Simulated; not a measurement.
**Notes on Ca$_{2}$NCl**

```xyz
4
Lattice="1.8960 3.2840 0.0000 -1.8960 3.2840 0.0000 0.0000 -2.1893 6.7929" Properties=species:S:1:pos:R:3 pbc="T T T"
N     0.0000    2.1893    3.3965
Cl    0.0000    0.0000    0.0000
Ca    0.0000    0.0000    4.7034
Ca    0.0000    4.3787    2.0895
```

The numbers come from plane-wave PAW DFT: r2SCAN, no spin polarisation, 500 eV, 8×8×8 Γ-centred k points, gaussian occupations (width 0.0109 eV). Nothing was relaxed.

Task: What is the band gap?

Result: The gap is 2.47 eV, indirect (the least direct gap found is 2.53 eV). A semilocal functional usually gives too small a gap.

Task: Which atom feels the largest force, and which way?

Result: The largest is on Ca3 (and as large on other atoms): 0.97 eV/Å, components (0.00, 0.00, -0.97). It makes 59° with the line to a nearest neighbour, N1 at 2.55 Å.

Task: What do density and ELF say about some of the short contacts?

Result: N–Ca at 2.55 Å: least valence density 0.22 e/Å³ and ELF 0.09 there, a closed-shell (ionic or weak) contact. Cl–Ca at 3.03 Å: least valence density 0.10 e/Å³ and ELF 0.03 there, a closed-shell (ionic or weak) contact. These are pseudo-fields; inside the PAW spheres they differ from the all-electron ones.

Task: What does the stress say?

Result: The pressure is -6.8 GPa (compression positive), so with the atoms held at these fractions the cell would first shrink; the forces are large, so a full relaxation may end otherwise.

Origin: a known structure type with other elements, at an estimated volume, so it need not be a known compound.

Cost: the run behind this (4 atoms in its input) needed 41 s of wall time on one thread (processor not recorded). The program was a development build.
